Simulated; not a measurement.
# A trial form of Sn₂TeAs₄

Theory: DFT PBE, scalar-relativistic, plane waves, PAW. Cutoff 420 eV, Gaussian smearing, Γ-centred meshes. Cell and atoms relax first on a coarse mesh, the cell is then made exact in the group found at 0.06 to 0.08 Å, and last on a converged mesh; the steps can't lower the symmetry of their start. No spin polarisation.

The guess for Sn₂TeAs₄ was proposed by analogy with related compounds (R-3m, No. 166). Its size is a guess.

```cif
data_structure
_symmetry_space_group_name_H-M 'R-3m:H'
_symmetry_Int_Tables_number 166
_cell_length_a 3.9500
_cell_length_b 3.9500
_cell_length_c 39.3000
_cell_angle_alpha 90.000
_cell_angle_beta 90.000
_cell_angle_gamma 120.000
_cell_volume 531.03
loop_
_atom_site_label
_atom_site_type_symbol
_atom_site_symmetry_multiplicity
_atom_site_Wyckoff_symbol
_atom_site_fract_x
_atom_site_fract_y
_atom_site_fract_z
_atom_site_occupancy
Sn1 Sn 6 c 0.00000 0.00000 0.29100 1
Te1 Te 3 a 0.00000 0.00000 0.00000 1
As1 As 6 c 0.33333 0.66667 0.09037 1
As2 As 6 c 0.00000 0.00000 0.12470 1
```

The zero of energy is the elements' standard structures at the same level; no fitted shifts are applied. The references include grey tin.

Q: Which structure results?

A: The symmetry stays R-3m (No. 166). The volume per atom grows by 2.0 %, from 25.3 to 25.8 Å³. The shortest distance goes from 2.65 Å (As–As) to 2.59 Å (As–As). Conventional cell: a = 3.855 Å, c = 42.081 Å. Sn is surrounded by 3 Te at 3.09 Å and 3 As at 3.32 Å; Te has 6 Sn at 3.09 Å and 6 Te at 3.85 Å; As on its first site has 3 As at 2.59 Å and 3 Sn at 3.32 Å; As on its second site has 3 As at 2.59 Å and 3 As at 3.09 Å.

```cif
data_structure
_symmetry_space_group_name_H-M 'P 1'
_symmetry_Int_Tables_number 1
_cell_length_a 14.2025
_cell_length_b 14.2025
_cell_length_c 14.2025
_cell_angle_alpha 15.599
_cell_angle_beta 15.599
_cell_angle_gamma 15.599
_cell_volume 180.51
loop_
_atom_site_label
_atom_site_type_symbol
_atom_site_fract_x
_atom_site_fract_y
_atom_site_fract_z
_atom_site_occupancy
Sn1 Sn 0.28227 0.28227 0.28227 1
Sn2 Sn 0.71773 0.71773 0.71773 1
Te1 Te 0.00000 0.00000 0.00000 1
As1 As 0.44287 0.44287 0.44287 1
As2 As 0.14120 0.14120 0.14120 1
As3 As 0.55713 0.55713 0.55713 1
As4 As 0.85880 0.85880 0.85880 1
```

Q: Give its energy and gap.

A: The formation energy is +0.05 eV/atom. The gap on the 12×12×12 mesh of the 7-atom cell is 0 eV (a metal).

It can't be a ground state, since the elements alone are lower.

The last run used Gaussian smearing of 0.10 eV. No dispersion correction is applied, so the spacing and binding between layers, chains or molecules are poorly described. Spin–orbit coupling, which can matter for Te, is left out. The reference forms of As and Te are held partly by dispersion forces, which this level lacks. Symmetry constrained the relaxation, so the result can be a saddle point.

Run times: of two of the runs behind this (PBE cell relaxation; inputs of 7 atoms), the shorter needed 97 s of wall time and the longer 15 min, on one thread of Intel Xeon Platinum 8488C (Sapphire Rapids). Launch command: `dft run input.yaml --threads 1 --pin off --max-ram 2560MiB --backend cpu --events-out ev --progress --plain --runs-dir out`. The hosts were shared, so the times are rough. The program was a development build.
